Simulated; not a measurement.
The calculation used DFT PBE, scalar-relativistic, plane waves, PAW. Cutoff 420 eV, Γ-centred meshes of about 0.25 Å⁻¹ or finer for metals and 0.3 Å⁻¹ for insulators (2π included), Gaussian smearing. No spin polarisation.

Temperature and zero-point effects are left out.

Two forms of Na4ICl3 were relaxed alike.

A.

```cif
data_structure
_symmetry_space_group_name_H-M 'I4/mmm'
_symmetry_Int_Tables_number 139
_cell_length_a 5.9885
_cell_length_b 5.9885
_cell_length_c 11.7698
_cell_angle_alpha 90.000
_cell_angle_beta 90.000
_cell_angle_gamma 90.000
_cell_volume 422.09
loop_
_atom_site_label
_atom_site_type_symbol
_atom_site_symmetry_multiplicity
_atom_site_Wyckoff_symbol
_atom_site_fract_x
_atom_site_fract_y
_atom_site_fract_z
_atom_site_occupancy
Na1 Na 4 c 0.50000 0.00000 0.00000 1
Na2 Na 4 e 0.00000 0.00000 0.26697 1
I1 I 2 a 0.00000 0.00000 0.00000 1
Cl1 Cl 2 b 0.50000 0.50000 0.00000 1
Cl2 Cl 4 d 0.00000 0.50000 0.25000 1
```

B.

```cif
data_structure
_symmetry_space_group_name_H-M 'Pmmm'
_symmetry_Int_Tables_number 47
_cell_length_a 4.1722
_cell_length_b 5.9828
_cell_length_c 8.4135
_cell_angle_alpha 90.000
_cell_angle_beta 90.000
_cell_angle_gamma 90.000
_cell_volume 210.02
loop_
_atom_site_label
_atom_site_type_symbol
_atom_site_symmetry_multiplicity
_atom_site_Wyckoff_symbol
_atom_site_fract_x
_atom_site_fract_y
_atom_site_fract_z
_atom_site_occupancy
Na1 Na 1 g 0.00000 0.50000 0.50000 1
Na2 Na 1 e 0.00000 0.50000 0.00000 1
Na3 Na 2 s 0.50000 0.00000 0.77839 1
I1 I 1 c 0.00000 0.00000 0.50000 1
Cl1 Cl 1 a 0.00000 0.00000 0.00000 1
Cl2 Cl 2 t 0.50000 0.50000 0.76164 1
```

Task: Which arrangement of the elements on these sites is preferred, and by what margin?

Result: B is lower, by 6 meV/atom. The two share one framework of sites and differ in which element sits where. A has I and Cl ordered on rock salt sites, space group I4/mmm (No. 139), 26.4 Å³/atom and a gap of 4.36 eV on its mesh; B has I and Cl ordered on rock salt sites, space group Pmmm (No. 47), 26.3 Å³/atom and a gap of 3.64 eV. Counting Cl or I atoms around Na (for each partner element, those within 1.25 times its shortest distance or 1.15 times the sum of covalent radii, where it is the nearest in units of that sum or under 1.3; a plus sign parts groups by distance over the sum of covalent radii; a slash parts the counts of unlike sites), A has Na 6 and B has Na 2+4/6. In A, around Na on a site of symmetry mmm lie 4 Cl at 2.94–2.99 Å and 2 I at 2.99 Å; I is surrounded by 6 Na at 2.99–3.14 Å; around Cl on a site of symmetry 4/mmm lie 2 Na at 2.74 Å and 4 Na at 2.99 Å; 2 more sites not described. In B, Na on a site of symmetry mmm has 2 I at 2.99 Å and 4 Cl at 3.03 Å; around I lie 6 Na at 2.99–3.14 Å; Cl on a site of symmetry mmm is surrounded by 4 Na at 2.80 Å and 2 Na at 2.99 Å; 3 more sites not described. Both come from trial cells of a structure search.

Spin–orbit coupling, which can matter for I, is left out. Kohn–Sham gaps at this level usually fall short of measured ones. The missing spin–orbit coupling can work the other way here. With atoms moved at random, A and B came back.

Of two of the runs behind this (PBE cell relaxation; inputs of 8 atoms), the shorter needed 2.7 min of wall time and the longer 7 min, on one thread of AMD EPYC (Zen 3). Launch command: `dft run input.yaml --threads 1 --pin off --max-ram 2560MiB --backend cpu --events-out ev --progress --plain --runs-dir out`. The hosts were shared with other jobs. The program was a development build.
